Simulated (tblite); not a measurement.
## HfSeO: one setting at a time in tblite

Simulated with tblite 0.8.0. This is a test of settings. The cell was built from a prototype and was relaxed with r2SCAN in plane waves (unnamed code). It may be hypothetical. It is a single sheet, repeated along a and b, with vacuum along c. All runs are without spin polarisation.

In-plane lattice: a = 3.359 Å, b = 3.359 Å, γ = 120.0°; thickness between the outer nuclei 2.77 Å. Hf is surrounded by 3 O at 2.15 Å and 3 Se at 2.67 Å; O is surrounded by 3 Hf at 2.15 Å and 1 Se at 2.77 Å; Se is surrounded by 3 Hf at 2.67 Å and 1 O at 2.77 Å.

The base run uses GFN1-xTB on a cluster of 27 atoms.

```python
import json
from ase import Atoms
from ase.build import make_supercell
from ase.units import Bohr, GPa, Hartree
from tblite.interface import Calculator

atoms = Atoms(['Hf', 'O', 'Se'],
              cell=[[3.35914475, 0.0, 0.0], [-1.67957238, 2.90910469, 0.0], [0.0, 0.0, 30.50684132]],
              scaled_positions=[[0.333333333, 0.666666667, 0.304925884], [0.666666667, 0.333333333, 0.335537184], [0.666666667, 0.333333333, 0.244584312]],
              pbc=True)
cluster = make_supercell(atoms, [[3, 0, 0], [0, 3, 0], [0, 0, 1]])
calc = Calculator('GFN1-xTB', cluster.numbers, cluster.positions / Bohr, lattice=cluster.cell[:] / Bohr, periodic=cluster.pbc)
calc.set('temperature', 0.02 / Hartree)
calc.set('max-iter', 150)
res = calc.singlepoint()
levels = res.get('orbital-energies') * Hartree
nv = round(res.get('orbital-occupations').sum() / 2)
cells = len(cluster) // len(atoms)
out = {'energy_per_cell': res.get('energy') * Hartree / cells, 'homo': levels[nv - 1], 'lumo': levels[nv],
       'stress': (-res.get('virial') * Hartree / cluster.get_volume() / GPa).tolist(), 'charges': res.get('charges')[:len(atoms)].tolist(), 'electrons': 2 * nv / cells}
json.dump(out, open('results.json', 'w'))
for key, value in out.items():
    print(key, value)
```

Command: `python run.py`. It took 1.1 s on 1 thread of Arm Neoverse V1, with other jobs on the host, peak memory 0.092 GiB.

It converged with a gap of 0.58 eV. xTB was fitted to molecules, so gaps, charges and pressures of solids can be far off.

Each further run moved one setting: method (Hamiltonian); accuracy (scale of the thresholds); temperature (electronic temperature in eV); mixer-damping (damping of the charge mixer); cluster (size of the cluster in conventional cells). Changes are from the base run, which isn't itself converged in every setting; energies of another Hamiltonian, functional, basis or charge aren't compared, and those at a high electronic temperature are mostly its entropy term.

```
                              setting  how it ended  gap change (eV)  energy change (meV/atom)  pressure change (GPa)  time (s)
                   method = IPEA1-xTB     converged             0.00                         –                      –       1.2
                      accuracy = 0.01     converged             0.00                       0.0                      –       1.2
                    temperature = 0.3     converged             0.11                     -55.2                      –       1.1
mixer-damping = 1.0 (poor on purpose)     converged             0.00                       0.0                      –       1.1
    cluster = 1x1x1 (poor on purpose)     converged             1.47                    2306.8                      –      0.77
                      cluster = 4x4x1     converged             0.09                     -12.5                      –       1.7
```

accuracy = 0.01 changes nothing that matters here. mixer-damping = 1.0 changes nothing that matters here.

Spin-orbit coupling is left out, which matters wherever the heavy atoms make up the band edges.
